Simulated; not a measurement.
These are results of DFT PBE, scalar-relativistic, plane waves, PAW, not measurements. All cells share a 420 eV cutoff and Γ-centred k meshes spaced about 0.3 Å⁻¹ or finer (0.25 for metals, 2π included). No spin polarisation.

All energies are static (0 K, no zero-point motion).

Two forms of Ti2TeAs2 were relaxed alike.

A.

```yaml
crystal:
  lattice:
    - [3.78758, 0.00000, 0.00000]
    - [-1.89379, 3.28014, 0.00000]
    - [0.00000, 0.00000, 8.78658]
  atoms:
    - { symbol: Ti, position: [0.66667, 0.33333, 0.80005] }
    - { symbol: Ti, position: [0.33333, 0.66667, 0.48160] }
    - { symbol: Te, position: [0.00000, 0.00000, 0.28232] }
    - { symbol: As, position: [0.00000, 0.00000, 0.63967] }
    - { symbol: As, position: [0.00000, 0.00000, 0.95795] }
```

B.

```yaml
crystal:
  lattice:
    - [1.83505, 1.05947, 8.99352]
    - [-1.83505, 1.05947, 8.99352]
    - [0.00000, -2.11894, 8.99352]
  atoms:
    - { symbol: Ti, position: [0.39023, 0.39023, 0.39023] }
    - { symbol: Ti, position: [0.61297, 0.61297, 0.61297] }
    - { symbol: Te, position: [0.21276, 0.21276, 0.21276] }
    - { symbol: As, position: [0.77683, 0.77683, 0.77683] }
    - { symbol: As, position: [0.00020, 0.00020, 0.00020] }
```

Problem. Which form is favoured at zero pressure, and by what margin per atom?

Solution. B is lower, by 59 meV/atom. A has space group P3m1 (No. 156), 21.8 Å³/atom and no gap on its mesh; B has space group R3m (No. 160), 21.0 Å³/atom and no gap. Counting As or Te atoms around Ti (for each partner element, those within 1.25 times its shortest distance or 1.15 times the sum of covalent radii, where it is the nearest in units of that sum or under 1.3), A and B both have Ti 6. Both come from trial cells of a structure search.

These runs have no spin–orbit coupling, which can matter for Te. Trial moments fell under 0.15 μB along the way in P3m1 and R3m; another start might hold them. With atoms moved at random, B came back. A had no clear such test and can be a saddle point.

Wall-clock times with 5 atoms in the input, where recorded: PBE single point (2 runs), 18 to 38 s each; PBE cell relaxation (2 runs), 82 s to 3.7 min each. They ran on one thread of Intel Xeon Platinum 8375C (Ice Lake). Launch command: `dft run input.yaml --threads 1 --pin off --max-ram 2560MiB --backend cpu --events-out ev --progress --plain --runs-dir out`. The times give a sense of scale, and aren't a controlled comparison. The hosts were shared, so the times are rough. The program was a development build.
